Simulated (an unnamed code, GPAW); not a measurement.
# Screening of a field by BaS (001), 8 units

Wanted: the out-of-plane polarisability of BaS (001), 8 units.

Program: GPAW 26.7.0 and the unnamed code. Level of theory: unnamed-code plane waves; layer without images along its normal, relaxation of atoms and in-plane cell, in the first sound run; inputs show where later runs differ. Results are calculated unless marked as measured.

**1. Starting point**

The cell holds 16 atoms: 8 Ba and 8 S. Its edges and angles: a = 4.518 Å, b = 4.518 Å, c = 40.365 Å, α = 90.0°, β = 90.0°, γ = 90.0°. It derives from BaS (rocksalt BaS). Vacuum lies along c.

**2. Relaxing the atoms**

Forces are removed first; all later runs use this geometry.

Contents of input.yaml:

```yaml
crystal:
  lattice:
    - [4.51841233, 0.0, 0.0]
    - [0.0, 4.51841233, 0.0]
    - [0.0, 0.0, 40.365]
  atoms:
    - { symbol: Ba, position: [0.5, 0.5, 0.2229654404] }
    - { symbol: S, position: [0.0, 0.0, 0.2229654404] }
    - { symbol: Ba, position: [0.0, 0.0, 0.3021181717] }
    - { symbol: S, position: [0.5, 0.5, 0.3021181717] }
    - { symbol: Ba, position: [0.5, 0.5, 0.381270903] }
    - { symbol: S, position: [0.0, 0.0, 0.381270903] }
    - { symbol: Ba, position: [0.0, 0.0, 0.4604236343] }
    - { symbol: S, position: [0.5, 0.5, 0.4604236343] }
    - { symbol: Ba, position: [0.5, 0.5, 0.5395763657] }
    - { symbol: S, position: [0.0, 0.0, 0.5395763657] }
    - { symbol: Ba, position: [0.0, 0.0, 0.618729097] }
    - { symbol: S, position: [0.5, 0.5, 0.618729097] }
    - { symbol: Ba, position: [0.5, 0.5, 0.6978818283] }
    - { symbol: S, position: [0.0, 0.0, 0.6978818283] }
    - { symbol: Ba, position: [0.0, 0.0, 0.7770345596] }
    - { symbol: S, position: [0.5, 0.5, 0.7770345596] }
  periodic: [true, true, false]
kpoints:
  mp_grid: { grid: [6, 6, 1] }
hamiltonian:
  xc: pbe
scf:
  occupations: { method: fermi_dirac, width: 0.05 }
relax:
  f_tol: 0.01
  max_steps: 90
  cell: {}
```

Command:

```
> dft run input.yaml --threads 4 --pin off --max-ram 8192MiB --backend cpu --events-out ev --progress --plain --runs-dir out
```

Numbers of over 12 decimals in the logs are rounded to 6 here.

The program printed:

```text
Warning: crystal.periodic: the lattice vector that does not repeat stood 0.000° off the slab's normal, 40.365 Å along it as the deck builds it. The run solves the slab on a vector along the normal, 68.530 Å long, with every atom where it was (on the deck's vector they left 18.00 Å outside them, and the widest stretch free of ions among them is 3.20 Å). A fractional position that the run reports is one of the run's ce [...]
crystal.periodic: the lattice vector that does not repeat stood 0.000° off the slab's normal, 40.365 Å along it as the deck builds it. The run solves the slab on a vector along the normal, 68.530 Å long, with every atom where it was (on the deck's vector they left 18.00 Å outside them, and the widest stretch free of ions among them is 3.20 Å). A fractional position that the run reports is one of the run's cell, which [...]
Engine: dft, aarch64-unknown-linux-gnu
Pseudopotentials: kind: paw
Pseudopotential: Ba, paw, valence charge 10, recommended cutoff 420 eV (normal), Ba.paw
Pseudopotential: S, paw, valence charge 6, recommended cutoff 420 eV (normal), S.paw
Functional definition: PBE
  parameter kappa = 0.804
  parameter beta = 0.066725
  exchange = pbe_x(kappa = kappa, mu = beta*pi^2/3)
  correlation = pbe_c(beta = beta)
Crystal: 16 atoms, lattice volume = 1399.112 Å³
Basis set: ecut = 420 eV, 27413 PW (Γ), exchange–correlation on 64×64×960 points (8 copies of the dense FFT grid, shifted against one another)
Bands: 80, of which v1, the nominal top of the filled ones, is band 64 counted from 1 (63 counted from 0)
Symmetry: 16 space group operations
Space group: P4/nmm (ITA 129), of the structure as read, at distance tolerance 1.1e-4 Å
k-points: 10 of 36
Non-local potential: Ba, projectors of the file, l = 0: 3, l = 1: 2, l = 2: 2, l = 3: 2
Non-local potential: S, projectors of the file, l = 0: 2, l = 1: 2, l = 2: 2
PAW form: soft (Blöchl's): semilocal exchange-correlation on the pseudo side does not see the compensation charge
PAW one-centre angular grid: Ba, 194 points (default); XC on 64 Gauss nodes
PAW one-centre angular grid: S, 110 points (default); XC on 64 Gauss nodes
Initial density: superposition of atomic densities (neutral atoms: chi_scale 0, normalization atom), corrected by the library's trained network
Initial wavefunctions: pseudopotential atomic-orbital guess
Functional: x = pbe(κ = 0.804, μ = 0.219515), c = pbe(β = 0.066725)
SCF iter   1: F=—  HF=-54846.106257 eV  |F-HF|=—  |Δ(HF+E_count)|=         —  Δρ=5.61e-4  dr2=1.25e-2  ethr=1.77e-3  ⟨swp⟩=23.4  Hψ=7841  notcnv=0  defer=9
preconditioner: auto → Resta (q_TF=auto, 1.831 Å⁻¹)  ε∞=1.9  [insulator: Δε(μ)=2.132 eV  Ē_g=10.865 eV  σ=0.050 eV  W_gap=1.00  n_scr=138 (ndim 8)  ℏωp=10.5 eV  f_vac=0.611  D(μ)=0.00/eV (n_scr^D=0)  ε∞_Penn≈1.9  vacuum switching on, ρ_ref=8.6e-3 e/Å³]
SCF iter   2: F=—  HF=-54846.108937 eV  |F-HF|=—  |Δ(HF+E_count)|=   2.68e-3  Δρ=2.07e-4  dr2=8.74e-4  ethr=9.76e-6  ⟨swp⟩=3.2  Hψ=2090  notcnv=0  defer=69
SCF iter   3: F=—  HF=-54846.109682 eV  |F-HF|=—  |Δ(HF+E_count)|=   7.46e-4  Δρ=9.67e-5  dr2=2.00e-4  ethr=6.83e-7  ⟨swp⟩=3.0  Hψ=1600  notcnv=0  defer=69
SCF iter   4: F=—  HF=-54846.110138 eV  |F-HF|=—  |Δ(HF+E_count)|=   4.56e-4  Δρ=4.57e-5  dr2=8.29e-5  ethr=1.56e-7  ⟨swp⟩=2.9  Hψ=1416  notcnv=0  defer=69
SCF iter   5: F=—  HF=-54846.111195 eV  |F-HF|=—  |Δ(HF+E_count)|=   1.06e-3  Δρ=1.05e-5  dr2=2.40e-6  ethr=6.48e-8  ⟨swp⟩=2.9  Hψ=1294  notcnv=0  defer=77
SCF iter   6: F=—  HF=-54846.111197 eV  |F-HF|=—  |Δ(HF+E_count)|=   1.90e-6  Δρ=3.16e-6  dr2=3.65e-7  ethr=1.87e-9  ⟨swp⟩=2.9  Hψ=1659  notcnv=0  defer=77
SCF iter   7: F=-54846.111197 eV  HF=-54846.111197 eV  |F-HF|=8.89e-8  |Δ(HF+E_count)|=   2.08e-7  Δρ=1.06e-6  dr2=2.50e-8  ethr=7.81e-11  ⟨swp⟩=6.6  Hψ=3522  notcnv=0
SCF 1 converged in 7 iterations: F = -54846.111197 eV  dr2 = 2.50e-8
  greatest PAW one-centre occupation: 0.955 electrons in one spin orbital (limit 2), on the Ba atom at site 12 (counted from 0), in its partial waves of l = 0
relax step   1: F+E_penalty+E_count = -54846.11119698 eV  Δ(F+E_penalty+E_count) = +0.000e0 eV  max|allowed force component| = 1.418e-1 eV/Å  Δτ_max = 0.0000 Å  P = +0.197 N/m  Ω = 1399.112 Å³  fix = [c, alpha, beta]  reactions: c +0.000 N/m  (7 SCF iters, dr2 threshold 1.00e-7 eV, accepted)
Crystal: 16 atoms, lattice volume = 1401.209 Å³
Basis set: ecut = 420 eV, 27453 PW (Γ), exchange–correlation on 64×64×960 points (8 copies of the dense FFT grid, shifted against one another)
Initial density: handed on by an earlier stage of this run
Initial wavefunctions: those handed on with the density
iter 1 solved again at ethr=5.42e-5 eV; its pass at ethr=3.10e-3 eV (dr2=6.94e-2 eV) is discarded
SCF iter   1: F=—  HF=-54846.136472 eV  |F-HF|=—  |Δ(HF+E_count)|=         —  Δρ=1.20e-3  dr2=6.89e-2  ethr=5.42e-5  ⟨swp⟩=4.7  Hψ=4489  notcnv=0  defer=3
preconditioner: auto → Resta (q_TF=auto, 1.831 Å⁻¹)  ε∞=1.9  [insulator: Δε(μ)=2.159 eV  Ē_g=10.875 eV  σ=0.050 eV  W_gap=1.00  n_scr=146 (ndim 8)  ℏωp=10.5 eV  f_vac=0.610  D(μ)=0.00/eV (n_scr^D=0)  ε∞_Penn≈1.9  vacuum switching on, ρ_ref=8.6e-3 e/Å³]
SCF iter   2: F=—  HF=-54846.124809 eV  |F-HF|=—  |Δ(HF+E_count)|=   1.17e-2  Δρ=5.40e-4  dr2=9.68e-3  ethr=5.38e-5  ⟨swp⟩=5.9  Hψ=1569  notcnv=0  defer=16
SCF iter   3: F=—  HF=-54846.123326 eV  |F-HF|=—  |Δ(HF+E_count)|=   1.48e-3  Δρ=3.35e-4  dr2=2.34e-3  ethr=7.57e-6  ⟨swp⟩=3.3  Hψ=1592  notcnv=0  defer=41
SCF iter   4: F=—  HF=-54846.123438 eV  |F-HF|=—  |Δ(HF+E_count)|=   1.12e-4  Δρ=1.49e-4  dr2=7.47e-4  ethr=1.83e-6  ⟨swp⟩=2.3  Hψ=1144  notcnv=0  defer=41
SCF iter   5: F=—  HF=-54846.124439 eV  |F-HF|=—  |Δ(HF+E_count)|=   1.00e-3  Δρ=3.95e-5  dr2=4.34e-5  ethr=5.84e-7  ⟨swp⟩=3.1  Hψ=1382  notcnv=0  defer=41
SCF iter   6: F=—  HF=-54846.124447 eV  |F-HF|=—  |Δ(HF+E_count)|=   8.14e-6  Δρ=9.75e-6  dr2=2.54e-6  ethr=3.39e-8  ⟨swp⟩=2.6  Hψ=1501  notcnv=0  defer=41
SCF iter   7: F=-54846.124447 eV  HF=-54846.124447 eV  |F-HF|=2.54e-8  |Δ(HF+E_count)|=   7.92e-7  Δρ=3.26e-6  dr2=2.47e-7  ethr=9.82e-10  ⟨swp⟩=6.0  Hψ=3315  notcnv=0
SCF 2 converged in 7 iterations: F = -54846.124447 eV  dr2 = 2.47e-7
relax step   2: F+E_penalty+E_count = -54846.12444747 eV  Δ(F+E_penalty+E_count) = -1.325e-2 eV  max|allowed force component| = 6.286e-2 eV/Å  Δτ_max = 0.0785 Å  P = -0.064 N/m  Ω = 1401.209 Å³  energy of the carried Pulay correction = -7.574e-6 eV  fix = [c, alpha, beta]  reactions: c +0.000 N/m  (7 SCF iters, dr2 threshold 1.26e-6 eV, accepted)
Crystal: 16 atoms, lattice volume = 1400.852 Å³
iter 1 solved again at ethr=1.69e-6 eV; its pass at ethr=3.10e-3 eV (dr2=2.17e-3 eV) is discarded
SCF iter   1: F=—  HF=-54846.125201 eV  |F-HF|=—  |Δ(HF+E_count)|=         —  Δρ=1.72e-4  dr2=2.03e-3  ethr=1.69e-6  ⟨swp⟩=4.9  Hψ=4019  notcnv=0  defer=2
preconditioner: auto → Resta (q_TF=auto, 1.831 Å⁻¹)  ε∞=1.9  [insulator: Δε(μ)=2.066 eV  Ē_g=10.889 eV  σ=0.050 eV  W_gap=1.00  n_scr=146 (ndim 8)  ℏωp=10.5 eV  f_vac=0.610  D(μ)=0.00/eV (n_scr^D=0)  ε∞_Penn≈1.9  vacuum switching on, ρ_ref=8.6e-3 e/Å³]
SCF iter   2: F=—  HF=-54846.124794 eV  |F-HF|=—  |Δ(HF+E_count)|=   4.07e-4  Δρ=1.10e-4  dr2=2.52e-4  ethr=1.59e-6  ⟨swp⟩=2.4  Hψ=1225  notcnv=0
SCF iter   3: F=—  HF=-54846.124768 eV  |F-HF|=—  |Δ(HF+E_count)|=   2.59e-5  Δρ=4.75e-5  dr2=6.24e-5  ethr=1.97e-7  ⟨swp⟩=3.0  Hψ=1497  notcnv=0
SCF iter   4: F=—  HF=-54846.125863 eV  |F-HF|=—  |Δ(HF+E_count)|=   1.10e-3  Δρ=1.25e-5  dr2=6.73e-6  ethr=4.88e-8  ⟨swp⟩=2.4  Hψ=1446  notcnv=0
SCF iter   5: F=—  HF=-54846.125863 eV  |F-HF|=—  |Δ(HF+E_count)|=   3.71e-7  Δρ=5.04e-6  dr2=7.45e-7  ethr=5.26e-9  ⟨swp⟩=3.0  Hψ=1534  notcnv=0
SCF iter   6: F=-54846.125863 eV  HF=-54846.125863 eV  |F-HF|=4.83e-8  |Δ(HF+E_count)|=   1.74e-7  Δρ=1.55e-6  dr2=1.01e-7  ethr=1.93e-10  ⟨swp⟩=6.1  Hψ=3296  notcnv=0
SCF 3 converged in 6 iterations: F = -54846.125863 eV  dr2 = 1.01e-7
relax step   3: F+E_penalty+E_count = -54846.12586296 eV  Δ(F+E_penalty+E_count) = -1.415e-3 eV  max|allowed force component| = 1.179e-2 eV/Å  Δτ_max = 0.0168 Å  P = -0.071 N/m  Ω = 1400.852 Å³  energy of the carried Pulay correction = -6.286e-6 eV  fix = [c, alpha, beta]  reactions: c +0.000 N/m  (6 SCF iters, dr2 threshold 2.47e-7 eV, accepted)
[...]
relax step   4: F+E_penalty+E_count = -54846.12598503 eV  Δ(F+E_penalty+E_count) = -1.221e-4 eV  max|allowed force component| = 1.574e-3 eV/Å  Δτ_max = 0.0051 Å  P = +0.008 N/m  Ω = 1400.266 Å³  energy of the carried Pulay correction = -4.170e-6 eV  fix = [c, alpha, beta]  reactions: c +0.000 N/m  (6 SCF iters, dr2 threshold 8.69e-9 eV, accepted)
Initial wavefunctions: pseudopotential atomic-orbital guess (no wavefunctions were taken with the density)
iter 1 solved again at ethr=8.31e-8 eV; its pass at ethr=3.10e-3 eV (dr2=1.06e-4 eV) is discarded
SCF iter   1: F=—  HF=-54846.124866 eV  |F-HF|=—  |Δ(HF+E_count)|=         —  Δρ=1.07e-6  dr2=1.91e-8  ethr=8.31e-8  ⟨swp⟩=7.5  Hψ=11861  notcnv=0
eigensolver tolerance schedule: the retry pair's looser diagonalisation over-reported the residual by 5573.36 of it (diagonalisation noise at 0.18 of the residual, at the tolerance the schedule requests for it); recorded, not acted on — ethr = c·dr2/N_el stays at c = 1.0e-1
preconditioner: auto → Resta (q_TF=auto, 1.831 Å⁻¹)  ε∞=1.9  [insulator: Δε(μ)=2.076 eV  Ē_g=10.886 eV  σ=0.050 eV  W_gap=1.00  n_scr=146 (ndim 8)  ℏωp=10.5 eV  f_vac=0.610  D(μ)=0.00/eV (n_scr^D=0)  ε∞_Penn≈1.9  vacuum switching on, ρ_ref=8.6e-3 e/Å³]
SCF iter   2: F=—  HF=-54846.125987 eV  |F-HF|=—  |Δ(HF+E_count)|=   1.12e-3  Δρ=7.23e-7  dr2=1.06e-8  ethr=1.49e-11  ⟨swp⟩=5.3  Hψ=2864  notcnv=0
SCF iter   3: F=—  HF=-54846.125988 eV  |F-HF|=—  |Δ(HF+E_count)|=   7.45e-7  Δρ=3.89e-7  dr2=2.00e-9  ethr=8.29e-12  ⟨swp⟩=2.0  Hψ=1040  notcnv=0
SCF iter   4: F=—  HF=-54846.125990 eV  |F-HF|=—  |Δ(HF+E_count)|=   1.95e-6  Δρ=1.26e-7  dr2=4.38e-10  ethr=1.56e-12  ⟨swp⟩=3.2  Hψ=1722  notcnv=0
SCF iter   5: F=—  HF=-54846.125990 eV  |F-HF|=—  |Δ(HF+E_count)|=   9.30e-8  Δρ=6.73e-8  dr2=1.33e-10  ethr=1.00e-12  ⟨swp⟩=2.1  Hψ=1035  notcnv=0
SCF iter   6: F=—  HF=-54846.125990 eV  |F-HF|=—  |Δ(HF+E_count)|=   2.36e-8  Δρ=3.64e-8  dr2=2.66e-11  ethr=1.00e-12  ⟨swp⟩=2.0  Hψ=1021  notcnv=0
SCF iter   7: F=-54846.125990 eV  HF=-54846.125990 eV  |F-HF|=2.80e-9  |Δ(HF+E_count)|=   1.38e-9  Δρ=1.18e-8  dr2=1.56e-12  ethr=1.00e-12  ⟨swp⟩=8.3  Hψ=4486  notcnv=0
SCF 5 converged in 7 iterations: F = -54846.125990 eV  dr2 = 1.56e-12
relax step   5: F+E_penalty+E_count = -54846.12598978 eV  Δ(F+E_penalty+E_count) = -4.752e-6 eV  max|allowed force component| = 1.560e-3 eV/Å  Δτ_max = 0.0000 Å  P = +0.008 N/m  Ω = 1400.266 Å³  fix = [c, alpha, beta]  reactions: c +0.000 N/m  stress off target by 8.24e-3 N/m on what of the cell is left free  SCF on the basis re-selected at this cell (its energy is not comparable with the rows above)  (7 SCF iters)
basis re-selected at this cell: Δ(F+E_penalty+E_count) = -4.752e-6 eV, ΔP = -0.000 N/m vs the last step (what re-selecting the basis moved, of the pressure what is left beyond the Pulay correction that the steps carried, after the strain that the cell walked since its last selection, with what the two solves' SCF thresholds leave and, on support functions, any second-order correction that the steps lacked; it is no m [...]
SCF converged after 7 iterations
Free energy (F): -54846.125990 eV
Harris-Foulkes:  -54846.125990 eV  (|F-HF|=2.80e-9)
Internal energy: -54846.125990 eV  (E = F + TS)
E sigma→0 (E₀):  -54846.125990 eV
Fermi energy:    -3.160937 eV
--- Per-component energies (eV) ---
  E_band       = -1712.907250
  E_kinetic    = 2207.599940
  E_local      = -628292.857682  (includes V_loc(G=0)·N_el)
  E_nonlocal   = 681.116276
  E_hartree    = 312906.825658
  E_xc         = -2131.454960
  E_vxc        = -1796.933580  (∫ρ·V_xc dr)
  E_paw        = -46608.691349  (= ΣΔE_a)
  E_vpaw       = -325.483465  (= ΣTr[D̂ρ^β])
  E_aug_tail   = -0.000000  (compensation charges beyond the density's cutoff)
  E_ewald      = 306391.336127
  E_smearing   = -0.000000  (= −TS)
  E_closure    = -0.000000  (closes the sum)
  Σ components = -54846.125990   (vs F -54846.125990, Δ=0.00e0)
--- Forces (eV/Å), atoms counted from 1 ---
  atom   1  Ba    -0.00000000     0.00000000     0.00041405
  atom   2  S      0.00000000     0.00000000    -0.00099787
  atom   3  Ba     0.00000000     0.00000000     0.00155997
  atom   4  S      0.00000000     0.00000000    -0.00147683
  atom   5  Ba     0.00000000     0.00000000    -0.00031296
  atom   6  S      0.00000000     0.00000000     0.00122109
  atom   7  Ba     0.00000000     0.00000000    -0.00094176
  atom   8  S      0.00000000     0.00000000    -0.00067791
  atom   9  Ba     0.00000000     0.00000000     0.00094176
  atom  10  S      0.00000000     0.00000000     0.00067791
  atom  11  Ba     0.00000000     0.00000000     0.00031296
  atom  12  S      0.00000000     0.00000000    -0.00122109
  atom  13  Ba     0.00000000     0.00000000    -0.00155997
  atom  14  S      0.00000000     0.00000000     0.00147683
  atom  15  Ba    -0.00000000     0.00000000    -0.00041405
  atom  16  S      0.00000000     0.00000000     0.00099787
  max |Σ_I F_I| component: 6.51e-19 eV/Å
--- 2D stress c σ (N/m, compression-positive) ---
        0.008236       0.000000       0.000000
        0.000000       0.008236       0.000000
        0.000000       0.000000       0.000000
  P = ½ c Tr σ = 0.0082 N/m
--- Relaxed structure (4 steps of the walk, 4 accepted, 1 SCFs on fresh bases) ---
  F+E_penalty+E_count = -54846.12598978 eV   max|allowed force component| = 1.560e-3 eV/Å   (the final SCF, on the basis selected at the relaxed cell)
  cell:  # Å, volume = 1400.2661 Å³
    - [4.520276, 0, 0.0]
    - [0, 4.520276, 0.0]
    - [0.0, 0.0, 68.529999993016]
  atoms:
    - { symbol: Ba, position: [0.5, 0.5, 0.130913] }
    - { symbol: S, position: [0, 0, 0.130832] }
    - { symbol: Ba, position: [0, 0, 0.176902] }
    - { symbol: S, position: [0.5, 0.5, 0.176744] }
    - { symbol: Ba, position: [0.5, 0.5, 0.223996] }
    - { symbol: S, position: [0, 0, 0.224088] }
    - { symbol: Ba, position: [0, 0, 0.271016] }
    - { symbol: S, position: [0.5, 0.5, 0.270969] }
    - { symbol: Ba, position: [0.5, 0.5, 0.317996] }
    - { symbol: S, position: [0, 0, 0.318043] }
    - { symbol: Ba, position: [0, 0, 0.365016] }
    - { symbol: S, position: [0.5, 0.5, 0.364924] }
    - { symbol: Ba, position: [0.5, 0.5, 0.412110] }
    - { symbol: S, position: [0, 0, 0.412268] }
    - { symbol: Ba, position: [0, 0, 0.458099] }
    - { symbol: S, position: [0.5, 0.5, 0.458180] }
```

Elapsed: 3.4 min, on 4 threads of Arm Neoverse N1, shared host; peak memory 3.3 GiB; 13 min of CPU time.

Step by step:

```
step  energy less that of the first step (eV)  largest force component (eV/Å)  volume (Å³)
   1                                   0.0000                          0.1418      1399.11
   2                                  -0.0133                          0.0629      1401.21
   3                                  -0.0147                          0.0118      1400.85
   4                                  -0.0148                          0.0016      1400.27
  5*                                  -0.0148                          0.0016      1400.27
```

Relaxation steps marked * repeat the geometry before them on a plane-wave basis chosen anew for their cell, so energy and pressure can jump there.

Forces are held to the 16 operations that the run works with; a distortion that breaks them can't arise in this run.

```
cell as run  before  after  change
      a (Å)   4.518  4.520  +0.0 %
      b (Å)   4.518  4.520  +0.0 %
```

The atoms that moved most (Å, along periodic axes as changes of fractional coordinates times the final cell, across vacuum about the mean position):

```
atom     dx     dy      dz  length
  S4  0.000  0.000  -0.083   0.083
 S14  0.000  0.000   0.083   0.083
Ba13  0.000  0.000   0.072   0.072
 Ba3  0.000  0.000  -0.072   0.072
Ba11  0.000  0.000   0.040   0.040
 Ba5  0.000  0.000  -0.040   0.040
  S2  0.000  0.000  -0.034   0.034
 S16  0.000  0.000   0.034   0.034
```

Final coordinates:

```cif
data_structure
_symmetry_space_group_name_H-M 'P 1'
_symmetry_Int_Tables_number 1
_cell_length_a 4.5203
_cell_length_b 4.5203
_cell_length_c 68.5300
_cell_angle_alpha 90.000
_cell_angle_beta 90.000
_cell_angle_gamma 90.000
_cell_volume 1400.27
loop_
_atom_site_label
_atom_site_type_symbol
_atom_site_fract_x
_atom_site_fract_y
_atom_site_fract_z
_atom_site_occupancy
Ba1 Ba 0.50000 0.50000 0.13091 1
S2 S 0.00000 0.00000 0.13083 1
Ba3 Ba 0.00000 0.00000 0.17690 1
S4 S 0.50000 0.50000 0.17674 1
Ba5 Ba 0.50000 0.50000 0.22400 1
S6 S 0.00000 0.00000 0.22409 1
Ba7 Ba 0.00000 0.00000 0.27102 1
S8 S 0.50000 0.50000 0.27097 1
Ba9 Ba 0.50000 0.50000 0.31800 1
S10 S 0.00000 0.00000 0.31804 1
Ba11 Ba 0.00000 0.00000 0.36502 1
S12 S 0.50000 0.50000 0.36492 1
Ba13 Ba 0.50000 0.50000 0.41211 1
S14 S 0.00000 0.00000 0.41227 1
Ba15 Ba 0.00000 0.00000 0.45810 1
S16 S 0.50000 0.50000 0.45818 1
```

Numbers from this step:

* free energy: -54846.1260 eV
* gap by band count: 2.076 eV
* symmetry operations: 16

The relaxation lowered the energy of the cell by 0.0148 eV.

[end of part 1 of 3]

[Logs are printed without paths, hosts, clocks, repeated set-up lines and the standing remarks that a program may print on its own settings, such as how far it seeks lower states.]

[Hosts, paths, dates, database ids (printed as entryN), source tags and the programs' standing remarks are cut or masked in the printed files.]
